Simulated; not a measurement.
Method: DFT PBE, scalar-relativistic, plane waves, PAW. All cells share a 420 eV cutoff and Γ-centred k meshes spaced about 0.3 Å⁻¹ or finer (0.25 for metals, 2π included). No spin polarisation.

Temperature and zero-point effects are left out.

Compare these two cells of W2Br3F2, each relaxed at this level.

1.

Space group C2/m (No. 12). a = 12.796 Å, b = 3.741 Å, c = 6.636 Å, α = 90.00°, β = 102.19°, γ = 90.00°
```csv
atom,site,symmetry,x,y,z
W,4i,m,0.4221,0.5000,0.5561
Br,4i,m,0.1800,0.5000,0.7068
Br,2a,2/m,0.0000,0.0000,0.0000
F,4i,m,0.4259,0.0000,0.6907
```

2.

Space group Pmmn:1 (No. 59). a = 4.835 Å, b = 14.535 Å, c = 7.195 Å, α = 90.00°, β = 90.00°, γ = 90.00°
```csv
atom,site,symmetry,x,y,z
W,4e,m..,0.5000,0.5772,0.1669
Br,4e,m..,0.5000,0.8684,0.8016
Br,2a,mm2,0.0000,0.0000,0.5022
F,4e,m..,0.5000,0.6276,0.9209
```

Question: Which would you expect to be lower, and how large is the difference?

Answer: Cell 2 is lower, by 109 meV/atom. Cell 1 has space group C2/m (No. 12), 22.2 Å³/atom and no gap on its mesh; cell 2 has space group Pmmn (No. 59), 36.1 Å³/atom and no gap. Counting Br or F atoms around W (for each partner element, those within 1.25 times its shortest distance or 1.15 times the sum of covalent radii, where it is the nearest in units of that sum or under 1.3), cell 1 has W 5 and cell 2 has W 4. In cell 1, around W lie 2 F at 2.07 Å, 1 W at 2.27 Å, 2 Br at 2.70 Å and 1 Br at 2.90 Å; Br on a site of symmetry m is surrounded by 1 F at 2.70 Å and 2 W at 2.70 Å; F has 2 W at 2.07 Å and 3 Br at 2.70–2.79 Å; 1 more site not described. In cell 2, W has 1 F at 1.92 Å, 1 W at 2.25 Å and 3 Br at 2.55–2.63 Å; around Br on a site of symmetry m lie 2 W at 2.55 Å; F has 1 W at 1.92 Å; 1 more site not described. Both come from trial cells of a structure search, whose lowest cell (Pmmn, 32.8 Å³/atom) lies 58 meV/atom below the lower of the two.

No dispersion correction is applied, so the spacing and binding between layers, chains or molecules are poorly described (Pmmn), and this can change margins and order among such cells. These runs have no spin–orbit coupling, which can matter for W. In C2/m an odd number of electrons in the primitive cell allows no gap without spin; a larger cell or a magnetic state could open one. A magnetic state wasn't ruled out in cells without spin, among them Pmmn. Cells relaxed within their symmetry can be saddle points. Some structure types and database cells were kept out of the candidates from the start, so a known form may be missing.

Time and hardware: 3 of the runs behind this (PBE cell relaxation; inputs of 7 to 14 atoms) took 3 to 14 min of wall time each, on 1 to 4 threads of Arm Neoverse V2. Launch command of the longest: `dft run input.yaml --threads 4 --pin off --max-ram 10240MiB --backend cpu --events-out ev --progress --plain --runs-dir out`. The hosts were shared, so the times are rough. The program was a development build.
